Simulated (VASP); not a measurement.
Set up this calculation in VASP 6.6.1, as the native input.

| Property | Result |
| --- | --- |
| Task | density of states |
| Functional | vdW-DF-cx |
| Potentials or basis | VASP PAW PBE potentials, release 64 (Mg_GW, Te_GW) |
| Cutoff | 550 eV |
| k mesh | 6 × 6 × 7 |
| Occupations | tetrahedron, width 0.05 eV |
| Spin | collinear spin, random start |
| Starting moments | [-0.32, 0.0, 0.0] μB |
| Fixed moment | 2 μB |
| k mesh for the DOS | 9 × 9 × 11 |
| Occupations for the DOS | tetrahedron |
| Further INCAR settings | ADDGRID = True; ALGO = Normal; EDIFF = 1e-06; NBANDS = 8 |

MgTe2:

```
Mg Te
1.0
     4.68694    0.00000    0.00000
     0.00000    4.68694    0.00000
     0.00000    0.00000    4.17283
Mg Te
1 2
Direct
  0.50000 0.50000 0.50000
  0.00000 0.50000 0.00000
  0.50000 0.00000 0.00000
```

The cell was built by a generator and needn't be a form met in nature.

These files were run (other wordings do the same):

POSCAR

```
MgTe2
1.0
    4.6869400000      0.0000000000      0.0000000000
    0.0000000000      4.6869400000      0.0000000000
    0.0000000000      0.0000000000      4.1728300000
Mg Te
1 2
Direct
    0.5000000000      0.5000000000      0.5000000000
    0.0000000000      0.5000000000      0.0000000000
    0.5000000000      0.0000000000      0.0000000000
```

INCAR.step1

```
ADDGRID = True ; AGGAC = 0.0
ALGO = Normal ; EDIFF = 1E-6
ENCUT = 550 ; GGA = CX
ISIF = 2 ; ISMEAR = -5
ISPIN = 2 ; LASPH = True
LCHARG = True ; LREAL = False
LUSE_VDW = True ; LWAVE = False
MAGMOM = -0.32 0 0 ; NBANDS = 8
NELM = 100 ; NUPDOWN = 2
PREC = Accurate ; SIGMA = 0.05
```

KPOINTS.step1

```
k-points
0
Gamma
  6 6 7
```

INCAR.step2

```
ADDGRID = True ; AGGAC = 0.0
ALGO = Normal ; EDIFF = 1E-6
ENCUT = 550 ; GGA = CX
ICHARG = 11 ; ISIF = 2
ISMEAR = -5 ; ISPIN = 2
LASPH = True ; LCHARG = False
LORBIT = 11 ; LREAL = False
LUSE_VDW = True ; LWAVE = False
MAGMOM = -0.32 0 0 ; NBANDS = 8
NEDOS = 2001 ; NELM = 100
NUPDOWN = 2 ; PREC = Accurate
SIGMA = 0.05
```

KPOINTS.step2

```
k-points
0
Gamma
  9 9 11
```

Potentials or basis: VASP PAW PBE potentials, release 64 (Mg_GW, Te_GW).

Command:

```bash
$ cat potpaw_PBE.64/Mg_GW/POTCAR potpaw_PBE.64/Te_GW/POTCAR > POTCAR
$ cp INCAR.step1 INCAR
$ cp KPOINTS.step1 KPOINTS
$ mpirun -np 1 vasp_std > vasp.out
$ cp INCAR.step2 INCAR
$ cp KPOINTS.step2 KPOINTS
$ mpirun -np 1 vasp_std > vasp.out
```

It gave:

The net moment is 2.00 μB per cell. The site moments are Mg +0.07; Te +0.65 μB and the valence electrons inside the program's atomic spheres are Mg 0.28; Te 4.16.

Caveat: the moment is held away from its start; the total moment is fixed, so each spin has its own Fermi level.

Wall time 7.3 min on 1 thread of Intel(R) Xeon(R) Platinum 8488C (Sapphire Rapids), with other jobs on the host, peak memory 0.61 GiB.
